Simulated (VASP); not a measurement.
# Ni: relaxation of the cell

Ni, Fm-3m (no. 225), 1 atom in the cell. OptB88-vdW; PAW potentials Ni (PBE set).

The cell is changed on purpose: volume scaled by 1.06.

What the run is for: cell; Relaxation passes: 3.

## Input

INCAR.step1:
```
AGGAC    = 0.0          
ALGO     = Normal         # electronic algorithm
EDIFF    = 1E-7           # SCF threshold, eV
EDIFFG   = -0.002         # ionic threshold
ENCUT    = 710            # plane-wave cutoff, eV
GGA      = BO             # functional
GGA_COMPAT= F            
IBRION   = 2              # ionic algorithm
ISIF     = 3              # what is computed and relaxed
ISMEAR   = 1              # smearing method
ISPIN    = 2              # spin polarisation
KPAR     = 2            
LASPH    = T              # aspherical terms in the spheres
LCHARG   = F              # write CHGCAR
LMAXMIX  = 4              # l up to which the mixer works
LORBIT   = 11             # projections on sites
LREAL    = F              # projectors in reciprocal space
LUSE_VDW = T            
LWAVE    = F              # write WAVECAR
MAGMOM   = 1              # initial moments
NELM     = 200            # most SCF steps
NELMIN   = 4            
NSW      = 80             # ionic steps
PARAM1   = 0.1833333333 
PARAM2   = 0.22         
POTIM    = 0.5            # step
PREC     = Accurate       # precision mode
SIGMA    = 0.05           # smearing width, eV
```

INCAR.step4, as INCAR.step1 but for:
```
- EDIFFG = -0.002
- IBRION = 2
- ISIF = 3
- NELMIN = 4
- NSW = 80
- POTIM = 0.5
+ ISIF = 2
```

KPOINTS:
```
Automatic mesh
0
Gamma
  18 18 18
  0 0 0
```

POSCAR.step1:
```
Ni
1.0
    0.0000000000      1.7716516424      1.7716516424
    1.7716516424      0.0000000000      1.7716516424
    1.7716516424      1.7716516424      0.0000000000
Ni
1
Direct
    0.0000000000      0.0000000000      0.0000000000
```

Commands (each step's output is kept before the next begins):
```
cat potpaw_PBE.64/Ni/POTCAR > POTCAR
cp INCAR.step1 INCAR
cp POSCAR.step1 POSCAR
mpirun -np 2 vasp_std > vasp.out
cp CONTCAR POSCAR
mpirun -np 2 vasp_std > vasp.out
cp CONTCAR POSCAR
mpirun -np 2 vasp_std > vasp.out
cp CONTCAR POSCAR
cp INCAR.step4 INCAR
mpirun -np 2 vasp_std > vasp.out
```

## Result

- Volume (A^3): 10.808
- Pressure left (GPa): 0.00
- Ionic steps: 5
- SCF steps in all: 74

Ionic steps (each pass sets up its plane waves anew for its first cell):

| Pass | Step | Energy (eV) | Volume (A^3/atom) | Pressure (GPa) | SCF steps |
|---|---|---|---|---|---|
| 1 | 1 | -2.65869 | 11.1215 | -5.34 | 14 |
| 1 | 2 | -2.65958 | 10.5359 | 5.47 | 9 |
| 1 | 3 | -2.66409 | 10.8083 | 0.01 | 9 |
| 2 | 4 | -2.66404 | 10.8083 | -0.00 | 14 |
| 3 | 5 | -2.66404 | 10.8083 | -0.00 | 14 |

The volume after each pass is 10.8083, 10.8083, 10.8083 A^3/atom.

VASP 6.6.1 took 139 s on 2 cores (Intel Xeon 6975P-C (Granite Rapids)), a shared host.
